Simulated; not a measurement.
Free-standing sheet of MgF$_{2}$ (a trial structure of the 1T type), relaxed with PBE+D3(BJ):

```
CELL_PARAMETERS angstrom
3.09454 0.00000 0.00000
-1.54727 2.67995 0.00000
0.00000 0.00000 32.00000
ATOMIC_POSITIONS crystal
Mg 0.00000 0.00000 0.50000
F 0.33333 0.66667 0.52958
F 0.66667 0.33333 0.47042
```

The calculation used DFT PBE+D3(BJ), scalar-relativistic, plane waves, PAW. Cutoff 420 eV; k points 9×9×1 on the computed 3-atom cell (Γ-centred); Gaussian smearing, width 0.02 eV; no spin polarisation. The sheet is isolated along c (Coulomb cut-off).

- Band gap on the sampled k points: 7.50 eV
- Least direct gap: 7.74 eV
- Ionisation potential from the Kohn-Sham band edge: 9.78 eV
- Electron affinity from the Kohn-Sham band edge: 2.28 eV

Problem. What does r2SCAN give at the same atoms (9×9×1 mesh, 500 eV)?

Solution. Band gap on the sampled k points 8.53 eV; least direct gap 8.75 eV; ionisation potential from the Kohn-Sham band edge 10.31 eV; electron affinity from the Kohn-Sham band edge 1.78 eV.

Wall times with 3 atoms in the input: r2SCAN single point, 10 s; PBE+D3(BJ) single point, 23 s. They ran on one thread (processor not recorded). This isn't a like-for-like benchmark. The program was a development build.
